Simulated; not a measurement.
All cells below were computed with PBE (plane-wave PAW, no spin polarisation, atoms fixed as given).

**Question.** Rank them by pressure, from most stretched to most compressed.
A.
CsBr (420 eV, 7×7×7 mesh on the cell that ran, as a rule the primitive one, gaussian 0.105 eV)
```
Cs Br
1.0
     0.00000    3.44574    3.44574
     3.44574    0.00000    3.44574
     3.44574    3.44574    0.00000
Cs Br
1 1
Direct
  0.00000 0.00000 0.00000
  0.50000 0.50000 0.50000
```
B.
LaMg3 (420 eV, 6×6×6 mesh on the cell that ran, as a rule the primitive one, gaussian 0.0179 eV)
```cif
data_structure
_symmetry_space_group_name_H-M 'Fm-3m'
_symmetry_Int_Tables_number 225
_cell_length_a 7.5276
_cell_length_b 7.5276
_cell_length_c 7.5276
_cell_angle_alpha 90.000
_cell_angle_beta 90.000
_cell_angle_gamma 90.000
_cell_volume 426.54
loop_
_atom_site_label
_atom_site_type_symbol
_atom_site_symmetry_multiplicity
_atom_site_Wyckoff_symbol
_atom_site_fract_x
_atom_site_fract_y
_atom_site_fract_z
_atom_site_occupancy
Mg1 Mg 8 c 0.25000 0.75000 0.75000 1
Mg2 Mg 4 b 0.50000 0.00000 0.00000 1
La1 La 4 a 0.00000 0.00000 0.00000 1
```
C.
Sc3RhC4 (420 eV, 7×7×7 mesh on the cell that ran, as a rule the primitive one, fermi-dirac 0.1 eV)
Space group Immm (No. 71). a = 3.345 Å, b = 4.535 Å, c = 12.512 Å, α = 90.00°, β = 90.00°, γ = 90.00°
```
atom  site  symmetry       x       y       z
  Sc    2d       mmm  0.0000  0.5000  0.0000
  Sc    4i       mm2  0.0000  0.0000  0.1900
  Rh    2b       mmm  0.5000  0.0000  0.0000
   C    8l       m..  0.0000  0.1590  0.3708
```

**Answer.** C (-3.6 GPa), B (-0.4 GPa), A (3.7 GPa).

Origins: LaMg3, a known structure type with other elements, at an estimated volume; CsBr, a known structure type with other elements, at an estimated volume; Sc3RhC4, a known structure type with other elements, at an estimated volume.

Cost: 3 timed runs behind this (inputs of 2 to 8 atoms) needed 9.8 to 73 s of wall time each, on one thread (processor not recorded). The program was a development build.
